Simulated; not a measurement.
Crystal: TaTe.

```xyz
2
Lattice="3.6169 0.0000 0.0000 0.0000 3.6169 0.0000 0.0000 0.0000 3.6169" Properties=species:S:1:pos:R:3 pbc="T T T"
Ta    0.0000    0.0000    0.0000
Te    1.8085    1.8085    1.8085
```

The cell was built by a generator and needn't be a form met in nature.

| Item | Value |
| --- | --- |
| Program | unnamed code |
| Task | relaxation of cell and atoms |
| Functional | BLYP |
| Dispersion | D3(BJ) |
| Potentials or basis | built-in PAW |
| Cutoff | 420 eV (not typed: the program's choice for these potentials) |
| k mesh | 7 × 7 × 7 |
| Occupations | fermi-dirac, width 0.05 eV |
| Spin | no spin polarisation |

At the start: volume 23.66 Å³/atom.

**Question.** How do energy, volume and symmetry change on relaxing?

**Answer.** It ends after 6 steps and the volume is 19.30 Å³/atom (-18.4 %); space group Pm-3m (No. 221, to 0.05 Å).

Step by step:
| step | energy change (eV) | largest force (eV/Å) | volume (Å³) |
| --- | --- | --- | --- |
| 1 | 0.0000 | 0.0000 | 47.32 |
| 2 | -0.5732 | 0.0000 | 40.89 |
| 3 | -0.6151 | 0.0000 | 37.46 |
| 4 | -0.6313 | 0.0000 | 38.72 |
| 5 | -0.6315 | 0.0000 | 38.60 |
| 6 | -0.6300 | 0.0000 | 38.60 |

Final structure:
```
Ta Te
1.0
     3.37954    0.00000    0.00000
     0.00000    3.37954    0.00000
     0.00000    0.00000    3.37954
Ta Te
1 1
Cartesian
  0.0000 0.0000 0.0000
  1.6898 1.6898 1.6898
```

Caveat: the volume moved by over 15 %; the plane-wave basis is chosen anew once the cell has moved, so the energies of steps on either side of that aren't comparable; pairwise dispersion overbinds metals, which lowers pressure and volume; the PAW data sets come from PBE, with cores solved anew for the run's functional, which leaves a small shift of forces and pressure.

Timing: the BLYP+D3(BJ) cell relaxation behind this (2 atoms in its input) took 6.6 s on 2 threads of Intel Xeon at 2.7 GHz, with a peak memory of 0.36 GiB. Launch command: `dft run input.yaml --threads 2 --pin off --max-ram 5632MiB --backend cpu --events-out ev --progress --plain --runs-dir out`. The host was shared, and the program was a development build.
